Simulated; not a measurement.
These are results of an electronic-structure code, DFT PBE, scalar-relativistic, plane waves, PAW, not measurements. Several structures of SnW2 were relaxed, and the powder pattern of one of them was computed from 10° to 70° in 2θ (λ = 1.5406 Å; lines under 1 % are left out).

Cu Kα1 powder pattern (kinematic, no thermal factors).
| 2θ (°) | relative intensity |
| --- | --- |
| 13.44 | 38 |
| 24.82 | 11 |
| 27.06 | 2 |
| 29.53 | 9 |
| 32.57 | 47 |
| 34.35 | 13 |
| 40.48 | 100 |
| 41.09 | 8 |
| 42.26 | 56 |
| 44.54 | 9 |
| 46.47 | 9 |
| 49.62 | 4 |
| 50.90 | 1 |
| 51.41 | 3 |
| 55.55 | 7 |
| 55.80 | 5 |
| 60.19 | 5 |
| 60.41 | 11 |
| 61.30 | 19 |
| 63.07 | 3 |
| 64.61 | 7 |
| 69.49 | 1 |

Question: Which structure gives it?
A. Space group P6/mmm (No. 191), hexagonal, a = 4.557 Å, c = 3.074 Å. Around Sn lie 12 W at 3.05 Å and 2 Sn at 3.07 Å; W has 3 W at 2.63 Å, 6 Sn at 3.05 Å and 2 W at 3.07 Å.
B. Space group P4/nmm (No. 129), tetragonal, a = 4.274 Å, c = 6.585 Å. Around Sn lie 9 W at 2.88–3.08 Å; W on a site of symmetry -4m2 is surrounded by 4 W at 2.65 Å, 4 W at 3.02 Å and 4 Sn at 3.03 Å; W on a site of symmetry 4mm has 4 W at 2.65 Å, 1 Sn at 2.88 Å and 4 Sn at 3.08 Å.
C. Space group Fd-3m (No. 227), cubic, a = 7.659 Å. Sn has 12 W at 3.18 Å and 4 Sn at 3.32 Å; around W lie 6 W at 2.71 Å and 6 Sn at 3.18 Å.

Answer: B. Its strongest line, at 2θ = 40.48°, has d = λ/(2 sin θ) = 2.226 Å and is the (1 1 2) reflection of the conventional P4/nmm cell with a = 4.274 Å, c = 6.585 Å. The others have their strongest lines at 39.5° (A); 39.0° (C).

The cells needn't be stable.
